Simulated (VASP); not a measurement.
# Si4N3O2 (a cell with a defect) in VASP: further runs, part 2 of 2

VASP 6.6.1. The steps go on from the part before.

**5. Molecular dynamics, PBE**

INCAR reads:

```
SYSTEM = Si4N3O2
  PREC = Accurate
  ENCUT = 520
  EDIFF = 1E-5
  ISMEAR = -1
  SIGMA = 0.05
  LREAL = .FALSE.
  LASPH = .TRUE.
  NELM = 100
  ALGO = Normal
  ISIF = 2
  LWAVE = .FALSE.
  LCHARG = .TRUE.
  GGA = PE
  NBANDS = 32
  IBRION = 0
  NSW = 40
  POTIM = 0.5
  TEBEG = 600.0
  TEEND = 600.0
  ISYM = 0
  NELMIN = 4
  RANDOM_SEED = 362336 0 0
  MDALGO = 2
  SMASS = 0
```

KPOINTS reads:

```
regular mesh
0
G
  3 3 3
  0 0 0
```

POSCAR reads:

```
Si4N3O2
1.0
    4.4391980000      2.8150850000      0.1465770000
    4.4105690000     -2.7685510000      0.0515090000
   -0.1086510000     -0.0847570000     -4.8164110000
Si N O
4 3 2
Direct
    0.3131980000      0.0265550000      0.6180000000
    0.6858640000      0.9768650000      0.0880050000
    0.9841260000      0.6960120000      0.5738620000
    0.0277370000      0.3362330000      0.0913280000
    0.3091410000      0.0645030000      0.2383900000
    0.9451080000      0.6457120000      0.2872360000
    0.0240040000      0.3502450000      0.7469460000
    0.2672220000      0.7346810000      0.7721170000
    0.6927840000      0.2805750000      0.2199870000
```

Potentials or basis: VASP PAW PBE potentials, release 64 (Si, N, O).

On the command line:

```console
$ cat potpaw_PBE.64/Si/POTCAR potpaw_PBE.64/N/POTCAR potpaw_PBE.64/O/POTCAR > POTCAR
$ mpirun -np 1 vasp_std > vasp.out
```

OUTCAR:

```text
SYSTEM = Si4N3O2
   PREC = Accurate
   ENCUT = 520
   EDIFF = 1E-5
   ISMEAR = -1
   LREAL = .FALSE.
   LASPH = .TRUE.
   NELM = 100
   ISIF = 2
   GGA = PE
   IBRION = 0
   NSW = 40
   POTIM = 0.5
   TEBEG = 600.0
   ISYM = 0
   NELMIN = 4

 ion  position               nearest neighbor table
   1  0.313  0.027  0.618-   8 1.82   5 1.84   7 1.84   2 2.85   4 2.87   3 2.92   4 2.99
   2  0.686  0.977  0.088-   9 1.71   6 1.91   5 2.01   3 2.80   1 2.85   3 3.01   4 3.03   4 3.10
                             4 3.15
   3  0.984  0.696  0.574-   6 1.42   8 1.81   7 1.92   2 2.80   4 2.91   1 2.92   2 3.01   4 3.09

   4  0.028  0.336  0.091-   7 1.66   5 1.68   6 1.75   9 2.03   1 2.87   3 2.91   1 2.99   2 3.03
                             3 3.09   2 3.10   2 3.15
   5  0.309  0.065  0.238-   4 1.68   1 1.84   2 2.01
   6  0.945  0.646  0.287-   3 1.42   4 1.75   2 1.91
   7  0.024  0.350  0.747-   4 1.66   1 1.84   3 1.92
[... 313 lines left out ...]
 number of electron      43.0000008 magnetization

------------------------ aborting loop because EDIFF is reached ----------------------------------------
[... 101 lines left out ...]
--------------------------------------- Ionic step       40  -------------------------------------------

 number of electron      43.0000002 magnetization

 Free energy of the ion-electron system (eV)
  ---------------------------------------------------
  ext. energy  EPLUGINS =         0.00000000
  ---------------------------------------------------
  free energy    TOTEN  =       -66.27020537 eV

  energy without entropy =      -66.24506347  energy(sigma->0) =      -66.25763442

 E-fermi :   6.2009     XC(G=0):  -9.7082

 val. band max:        6.1869507782   @ k =  -0.0000  -0.3333   0.3333
 cond. band min:       6.2336995173   @ k =   0.3333  -0.3333   0.3333
 fundamental gap:      0.0467487391
 Fermi energy:         6.2009213311

 k-point     1 :       0.0000    0.0000    0.0000
  band No.  band energies     occupation
      1     -15.4090      2.00000
      2     -14.8063      2.00000
      3     -11.9324      2.00000
      4     -10.5515      2.00000
      5     -10.2267      2.00000
      6      -4.7348      2.00000
[... 521 lines left out ...]
  ENERGY OF THE ELECTRON-ION-THERMOSTAT SYSTEM (eV)
  ---------------------------------------------------
% ion-electron   TOTEN  =       -66.270205  see above
  kinetic energy EKIN   =         0.510113
  kin. lattice  EKIN_LAT=         0.000000  (temperature  493.30 K)
  nose potential ES     =         4.200319
  nose kinetic   EPS    =         0.064622
  ---------------------------------------------------
  total energy   ETOTAL =       -61.495151 eV
```

CONTCAR:

```text
Si4N3O2
   1.00000000000000
     4.4391980000000002    2.8150849999999998    0.1465770000000000
     4.4105689999999997   -2.7685510000000000    0.0515090000000000
    -0.1086510000000000   -0.0847570000000000   -4.8164110000000004
  Si              N               O
     4     3     2
Direct
     0.3135110837215419    0.0268067984906871    0.6195241100678508
     0.6679055958790913    0.9875977813321023    0.0919732598431114
[... 18 lines left out ...]
           1
  0.500000000000000
  0.34197384E+01  0.33855476E-01  0.35846051E-01  0.33848877E+01
  0.31347065E+00  0.26831878E-01  0.61984976E+00
  0.66751991E+00  0.98763869E+00  0.91921492E-01
  0.98970804E+00  0.69543080E+00  0.60588146E+00
  0.20491978E-01  0.32742143E+00  0.10081971E+00
  0.32668086E+00  0.48760587E-01  0.25322760E+00
  0.92306247E+00  0.66369944E+00  0.24560236E+00
[... 19 lines left out ...]
  0.00000000E+00  0.00000000E+00  0.00000000E+00
  0.00000000E+00  0.00000000E+00  0.00000000E+00
```

Wall time 7.9 min (1 thread of Intel Xeon 6975P-C (Granite Rapids), shared host); peak memory 0.32 GiB.

Step by step:
| step | potential energy change (eV) | largest force (eV/Å) | pressure (GPa) | volume (Å³) | temperature (K) |
| --- | --- | --- | --- | --- | --- |
| 1 | 0.0000 | 18.2695 | -1.55 | 118.90 | 604 |
| 2 | -0.0477 | 18.0004 | -1.59 | 118.90 | 646 |
| 3 | -0.1725 | 17.3154 | -1.84 | 118.90 | 764 |
| 4 | -0.3628 | 16.2732 | -2.25 | 118.90 | 938 |
| 5 | -0.6015 | 14.9585 | -2.81 | 118.90 | 1142 |
| 6 | -0.8680 | 13.4742 | -3.44 | 118.90 | 1340 |
| 7 | -1.1419 | 11.9295 | -4.10 | 118.90 | 1493 |
| 8 | -1.4057 | 10.4225 | -4.74 | 118.90 | 1571 |
| 9 | -1.6469 | 9.0304 | -5.32 | 118.90 | 1562 |
| 10 | -1.8590 | 7.8029 | -5.82 | 118.90 | 1473 |
| 11 | -2.0407 | 6.7643 | -6.24 | 118.90 | 1327 |
| 12 | -2.1943 | 5.9172 | -6.57 | 118.90 | 1155 |
| 13 | -2.3242 | 5.2494 | -6.84 | 118.90 | 980 |
| 14 | -2.4351 | 4.7391 | -7.05 | 118.90 | 820 |
| 15 | -2.5316 | 4.3600 | -7.21 | 118.90 | 683 |
| 16 | -2.6175 | 4.1297 | -7.35 | 118.90 | 572 |
| 17 | -2.6958 | 4.0790 | -7.47 | 118.90 | 485 |
| 18 | -2.7687 | 4.0381 | -7.57 | 118.90 | 418 |
| 19 | -2.8380 | 3.9949 | -7.66 | 118.90 | 368 |
| 20 | -2.9048 | 3.9430 | -7.75 | 118.90 | 332 |
| 21 | -2.9701 | 3.8791 | -7.83 | 118.90 | 307 |
| 22 | -3.0345 | 3.8022 | -7.91 | 118.90 | 290 |
| 23 | -3.0983 | 3.7122 | -7.99 | 118.90 | 280 |
| 24 | -3.1618 | 3.6099 | -8.06 | 118.90 | 275 |
| 25 | -3.2252 | 3.4961 | -8.14 | 118.90 | 274 |
| 26 | -3.2886 | 3.3721 | -8.21 | 118.90 | 277 |
| 27 | -3.3520 | 3.2715 | -8.29 | 118.90 | 283 |
| 28 | -3.4155 | 3.2225 | -8.36 | 118.90 | 291 |
| 29 | -3.4791 | 3.1693 | -8.43 | 118.90 | 301 |
| 30 | -3.5426 | 3.1116 | -8.49 | 118.90 | 313 |
| 31 | -3.6061 | 3.0495 | -8.55 | 118.90 | 327 |
| 32 | -3.6694 | 2.9828 | -8.61 | 118.90 | 342 |
| 33 | -3.7324 | 2.9117 | -8.66 | 118.90 | 358 |
| 34 | -3.7950 | 2.8363 | -8.70 | 118.90 | 376 |
| 35 | -3.8572 | 2.7566 | -8.74 | 118.90 | 394 |
| 36 | -3.9188 | 2.6729 | -8.77 | 118.90 | 414 |
| 37 | -3.9796 | 2.5854 | -8.80 | 118.90 | 433 |
| 38 | -4.0394 | 2.4943 | -8.81 | 118.90 | 453 |
| 39 | -4.0982 | 2.3998 | -8.81 | 118.90 | 474 |
| 40 | -4.1557 | 2.3463 | -8.81 | 118.90 | 493 |

Caveat: the k mesh is coarse (spacing up to 0.45 Å⁻¹), so the values aren't converged.
